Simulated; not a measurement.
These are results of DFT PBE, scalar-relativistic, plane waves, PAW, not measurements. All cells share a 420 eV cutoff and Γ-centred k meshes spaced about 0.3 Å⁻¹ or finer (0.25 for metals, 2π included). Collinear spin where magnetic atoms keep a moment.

All energies are static (0 K, no zero-point motion).

Two forms of HfVSe4 were relaxed alike.

A. (ferromagnetic moments up to 1.9 μB) Space group P4/mmm (No. 123), tetragonal, a = 4.537 Å, c = 6.397 Å. Around Hf lie 8 Se at 2.81 Å; around V lie 8 Se at 2.75 Å; around Se lie 2 V at 2.75 Å, 2 Hf at 2.81 Å and 6 Se at 3.09–3.30 Å.

B. (ferromagnetic moments up to 1.0 μB) Space group P-6m2 (No. 187), hexagonal, a = 3.529 Å, c = 14.135 Å. Around Hf lie 6 Se at 2.67 Å; V is surrounded by 6 Se at 2.56 Å; Se on its first site is surrounded by 3 Hf at 2.67 Å; around Se on its second site lie 3 V at 2.56 Å.

Task: Which would you expect to be lower, and how large is the difference?

Result: B is lower, by 241 meV/atom. A has Hf and V ordered on fluorite sites, space group P4/mmm (No. 123), 21.9 Å³/atom and no gap on its mesh; B has space group P-6m2 (No. 187), 25.4 Å³/atom and a gap of 0.07 eV. Counting Se atoms around Hf and V (those within 1.25 times the shortest such distance or 1.15 times the sum of covalent radii, 1.27 where that leaves under three), A has Hf 8, V 8 and B has Hf 6, V 6. Both come from trial cells of a structure search.

No dispersion correction is applied, so the spacing and binding between layers, chains or molecules are poorly described (P-6m2), and this can change margins and order among such cells. Spin–orbit coupling, which can matter for Hf, is left out. No Hubbard U is applied to the 3d shell of V. The magnetic state reached may not be the lowest. Small gaps are read on the mesh alone, and bands can cross between its points. Cells relaxed within their symmetry can be saddle points. Some candidate types were left out of the draw beforehand, so a known form may be missing.

Two of the runs behind this (PBE cell relaxation; inputs of 6 atoms) took 15 min of wall time each, on one thread of AMD EPYC 7R43 (Zen 3). Launch command: `dft run input.yaml --threads 1 --pin off --max-ram 2560MiB --backend cpu --events-out ev --progress --plain --runs-dir out`. The hosts were shared, so the times are rough. The program was a development build.
